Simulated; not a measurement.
# What relativity does to Te₂Au

```
CELL_PARAMETERS angstrom
3.66325 -2.11947 -0.00018
3.66325 2.11947 -0.00018
-0.00367 0.00000 5.17019
ATOMIC_POSITIONS crystal
Te 0.67722 0.67722 0.28908
Te 0.32278 0.32278 0.71092
Au 0.00000 0.00000 0.00000
```

The cell comes from a relaxation on PAW files under the same functional, begun from a database entry that needn't be the ground state.

All-electron LAPW under PBE, with a Γ-centred 10×10×7 k mesh, Fermi–Dirac smearing of 0.05 eV, no spin polarisation. The basis error target is 0.5 meV/atom. The same cell is solved at each level of relativity (Schrödinger's equation, the scalar-relativistic one), and each level may then relax the cell.

The elements are taken as Au fcc, Te trigonal Te, each relaxed on PAW files under the same functional and computed by the same method as the compound; zero-point and thermal terms are left out. PBE lacks dispersion, which leaves layered or molecular solids underbound, be they references or the compound itself. Formation energies keep the scalar-relativistic cells of compound and elements, so at the other levels neither side is at rest.

Spin–orbit coupling wasn't run.

```tsv
level	P at the cell (GPa)	gap (eV)	ΔE(formation) at the fixed cells (eV/atom)	relaxed V (Å³/atom)
scalar-relativistic	0.01	0.00	-0.072	26.76
non-relativistic	?	0.00	0.006	–
```

Question: Give the missing entry: row "non-relativistic", column "P at the cell (GPa)".

Answer: 6.99.

Question: How do the Löwdin populations move when relativity is switched off?

Answer: Te 5s 1.94 → 1.90, Te 5p 4.17 → 4.28, Au 6s 0.95 → 0.72, Au 5d 9.60 → 9.72 electrons an atom. The projections hold only the shells that the free atoms fill, so charge of other character is partly counted to these shells and partly left out.

Timing: 3 timed runs behind this (inputs of 3 atoms) took 3.7 to 5 min of wall time each, on one thread of Arm Neoverse V1. Launch command: `dft run input.yaml --threads 1 --pin off --max-ram 3072MiB --backend cpu --events-out ev --progress --plain --runs-dir out`. The hosts were shared, so the times are rough. The program was a development build.
